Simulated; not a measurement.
Structure relaxation of Ba2Cu

Level of theory: DFT PBE, scalar-relativistic, plane waves, PAW. Cutoff 420 eV, Γ-centred k mesh, Gaussian smearing, no spin polarisation in the final step.

The start puts Ba2Cu on the sites of a reported YCd2 cell (P-3m1, No. 164), with Cu in place of Y, Ba in place of Cd, at a guessed volume.

```yaml
crystal:
  lattice:
    - [5.16522, 0.00000, 0.00000]
    - [-2.58261, 4.47321, 0.00000]
    - [0.00000, 0.00000, 3.70410]
  atoms:
    - { symbol: Ba, position: [0.33333, 0.66667, 0.47830] }
    - { symbol: Ba, position: [0.66667, 0.33333, 0.52170] }
    - { symbol: Cu, position: [0.00000, 0.00000, 0.00000] }
```

Cell and atoms relax at zero pressure; the relaxation can't lower the symmetry of the start. After a coarse first stage the cell is made exact in the group found at 0.06 Å.

Energies over the elements count from the elements' standard structures at the same level, with no empirical corrections.

Problem. Describe the relaxed structure.

Solution. It keeps P-3m1 (No. 164), but not the shape of the type it started on. The result has the cadmium iodide structure. Conventional cell: a = 4.695 Å, c = 7.604 Å. Ba is coordinated by 3 Cu at 3.23 Å; Cu has 6 Ba at 3.23 Å.

```xyz
3
Lattice="4.6954 0.0000 0.0000 -2.3477 4.0664 0.0000 0.0000 0.0000 7.6039" Properties=species:S:1:pos:R:3 pbc="T T T"
Ba    0.0000    2.7109    1.7571
Ba    2.3477    1.3555    5.8468
Cu    0.0000    0.0000    0.0000
```

Problem. What are its volume, energy, density and gap?

Solution. The volume per atom is 48.39 Å³. The density is 3.87 g/cm³, the energy over the elements is 0.02 eV/atom and the gap on the 12×12×6 mesh is 0 eV (a metal).

The final run used a 12×12×6 mesh on its 3-atom cell and 0.10 eV smearing. The k mesh leaves about 4 meV/atom of noise in metals. Symmetry constrained the relaxation, so the result can be a saddle point.

Cost: 3 runs of about 6.7 core-minutes in all, on Arm Neoverse V1 (shared hosts).